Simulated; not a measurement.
The calculation used DFT PBE, scalar-relativistic, plane waves, PAW. Settings: cutoff 420 eV, Γ-centred meshes spaced at most about 0.3 Å⁻¹, and about 0.25 Å⁻¹ or finer for metals (2π included), Gaussian smearing. Spin is collinear in cells that carry moments; the others ran without spin or lost their moments.

These are static total energies at zero pressure.

Two relaxed structures of MgNi₂S₃:

A. (opposed moments near 0.9 μB on the magnetic atoms, averaged by element; signs in the order of the file 0 0 + + − − 0 0 0 0 0 0)

```
CELL_PARAMETERS angstrom
3.54948 0.00000 0.00000
-1.77474 3.07394 0.00000
0.00000 0.00000 16.61762
ATOMIC_POSITIONS crystal
Mg 0.00000 0.00000 0.50000
Mg 0.00000 0.00000 0.00000
Ni 0.00000 0.00000 0.17114
Ni 0.00000 0.00000 0.67114
Ni 0.00000 0.00000 0.82886
Ni 0.00000 0.00000 0.32886
S 0.33333 0.66667 0.90470
S 0.33333 0.66667 0.25000
S 0.33333 0.66667 0.59530
S 0.66667 0.33333 0.09530
S 0.66667 0.33333 0.40470
S 0.66667 0.33333 0.75000
```

B. (no moments)

```
CELL_PARAMETERS angstrom
3.53739 0.00000 0.00000
-1.76870 3.06347 0.00000
0.00000 0.00000 16.45453
ATOMIC_POSITIONS crystal
Mg 0.00000 0.00000 0.00000
Mg 0.00000 0.00000 0.50000
Ni 0.00000 0.00000 0.67175
Ni 0.00000 0.00000 0.32825
Ni 0.00000 0.00000 0.82825
Ni 0.00000 0.00000 0.17175
S 0.33333 0.66667 0.75000
S 0.33333 0.66667 0.09698
S 0.33333 0.66667 0.40302
S 0.66667 0.33333 0.90302
S 0.66667 0.33333 0.25000
S 0.66667 0.33333 0.59698
```

Problem. Which magnetic state is lower, and by how much?

Solution. A is lower, by 29 meV/atom. The two are one arrangement of atoms in two magnetic states, so this is the energy between those states, with the strain that each brings. A has Mg and Ni ordered on nickel arsenide sites, space group P6_3/mmc (No. 194), 15.1 Å³/atom and a gap of 0.28 eV on its mesh; B has Mg and Ni ordered on nickel arsenide sites, space group P6_3/mmc (No. 194), 14.9 Å³/atom and no gap. In A, Mg is surrounded by 6 S at 2.59 Å and 2 Ni at 2.84 Å; Ni is surrounded by 6 S at 2.41–2.43 Å, 1 Ni at 2.62 Å and 1 Mg at 2.84 Å; around S on a site of symmetry 3m lie 3 Ni at 2.41 Å and 3 Mg at 2.59 Å; 1 more site not described. In B, around Mg lie 6 S at 2.59 Å and 2 Ni at 2.83 Å; around Ni lie 6 S at 2.38–2.41 Å, 1 Ni at 2.58 Å and 1 Mg at 2.83 Å; S on a site of symmetry -6m2 is surrounded by 6 Ni at 2.41 Å; 1 more site not described. Both come from invented guesses.

For metals, differences of a few meV/atom aren't resolved. Kohn–Sham gaps at this level usually fall short of measured ones. No Hubbard U is applied to the 3d shell of Ni. Another magnetic order may lie lower.
